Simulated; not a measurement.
The calculation used an electronic-structure code, DFT PBE, scalar-relativistic, plane waves, PAW. All cells share a 420 eV cutoff and Γ-centred k meshes spaced at most about 0.3 Å⁻¹ (about 0.25 or finer for metals, 2π included). No spin polarisation.

Temperature and zero-point effects are left out.

Two forms of Ge2TeO4 were relaxed alike.

A.

```xyz
7
Lattice="7.4073 -1.6359 0.0000 7.4073 1.6359 0.0000 -1.1842 0.0000 4.7496" Properties=species:S:1:pos:R:3 pbc="T T T"
Ge    4.5300    0.0000    1.7958
Ge    9.1005    0.0000    2.9538
Te    0.0000    0.0000    0.0000
O     5.3666    0.0000    3.5402
O     8.2639    0.0000    1.2094
O     0.6852    0.0000    3.5714
O    12.9453    0.0000    1.1781
```

B.

```xyz
14
Lattice="4.0749 0.0000 0.0000 -0.0001 8.7762 0.0000 -0.1317 -0.1861 9.8695" Properties=species:S:1:pos:R:3 pbc="T T T"
Ge   -0.0566    2.1044    4.9344
Ge   -0.0568    6.4925    4.9346
Ge    1.9808   -0.0896    4.9341
Ge    1.9807    4.2983    4.9349
Te    4.0195    0.8875    0.0318
Te    3.8885    3.2749    9.8406
O     0.9611    3.2025    5.9210
O     0.9626    7.5885    5.9220
O     3.0004    3.2029    3.9487
O     2.9991    7.5885    3.9464
O     3.0003    1.0060    5.9200
O     2.9989    5.3965    5.9227
O     0.9609    1.0060    3.9479
O     0.9623    5.3962    3.9470
```

Task: Which form is favoured at zero pressure, and by what margin per atom?

Result: B is lower, by 213 meV/atom. A has space group C2/m (No. 12), 16.4 Å³/atom and a gap of 0.57 eV on its mesh; B has space group P1 (No. 1), 25.2 Å³/atom and no gap. Counting O atoms around Ge and Te (those within 1.25 times the shortest such distance or 1.15 times the sum of covalent radii, 1.27 where that leaves under three; a plus sign parts nearer from farther groups; the shortest distance is added where it exceeds 1.18 times the sum of covalent radii; a slash parts the counts of unlike sites), A has Ge 3, Te 6 and B has Ge 4, Te 2+6 from 4.0 Å/2+6 from 4.1 Å. B holds Te–Te pairs (shortest 2.57 Å); in A the shortest Te–Te distance is 3.27 Å, near bonding range too. Origin: A, invented; B, invented, then shaken at random and relaxed again.

No dispersion correction is applied, so the spacing and binding between layers, chains or molecules are poorly described (C2/m, P1), and this can change margins and order among such cells. These runs have no spin–orbit coupling, which can matter for Te. Kohn–Sham gaps at this level usually fall short of measured ones. The missing spin–orbit coupling can work the other way here. Cells relaxed within their symmetry can be saddle points.
